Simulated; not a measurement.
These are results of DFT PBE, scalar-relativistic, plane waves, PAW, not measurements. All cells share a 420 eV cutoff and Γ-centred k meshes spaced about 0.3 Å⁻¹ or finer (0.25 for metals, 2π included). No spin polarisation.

Temperature and zero-point effects are left out.

Two forms of AlAs5 were relaxed alike.

A. Space group P3m1 (No. 156), trigonal, a = 3.861 Å, c = 11.189 Å. Al is surrounded by 3 As at 2.39 Å and 1 As at 2.61 Å; As on its first site has 3 Al at 2.39 Å; As on its second site has 3 As at 2.56 Å and 1 Al at 2.61 Å; As on its third site is surrounded by 3 As at 2.56 Å; As on its fourth site is surrounded by 3 As at 2.58 Å; 1 more site not described.

B. Space group P-3m1 (No. 164), trigonal, a = 3.873 Å, c = 22.139 Å. Around Al lie 3 As at 2.42 Å, 1 As at 2.69 Å and 3 Al at 2.85 Å; around As on its first site lie 3 As at 2.57 Å; around As on its second site lie 3 As at 2.57 Å; As on its third site has 3 Al at 2.42 Å and 1 Al at 2.69 Å; As on its fourth site has 3 As at 2.58 Å; 1 more site not described.

Question: Which form is favoured at zero pressure, and by what margin per atom?

Answer: B is lower, by 56 meV/atom. A has space group P3m1 (No. 156), 24.1 Å³/atom and no gap on its mesh; B has space group P-3m1 (No. 164), 24.0 Å³/atom and no gap. A and B both hold As–As nets. Both come from trial cells of a structure search.

Weakly bound directions are ill-defined at this level, which has no dispersion term (P3m1, P-3m1), and this can change margins and order among such cells. The zero gap of P-3m1 may come from the functional, which often closes small gaps, or the cell may be a true semimetal. With atoms moved at random, B came back. A had no clear such test and can be a saddle point.

Time and hardware: of two of the runs behind this (PBE cell relaxation; inputs of 6 to 12 atoms), the shorter took 94 s of wall time and the longer 7.3 min, on 1 to 4 threads of AMD EPYC 7R43 (Zen 3). Launch command of the longer: `dft run input.yaml --threads 1 --pin off --max-ram 2560MiB --backend cpu --events-out ev --progress --plain --runs-dir out`. The hosts were shared, and the program was a development build.
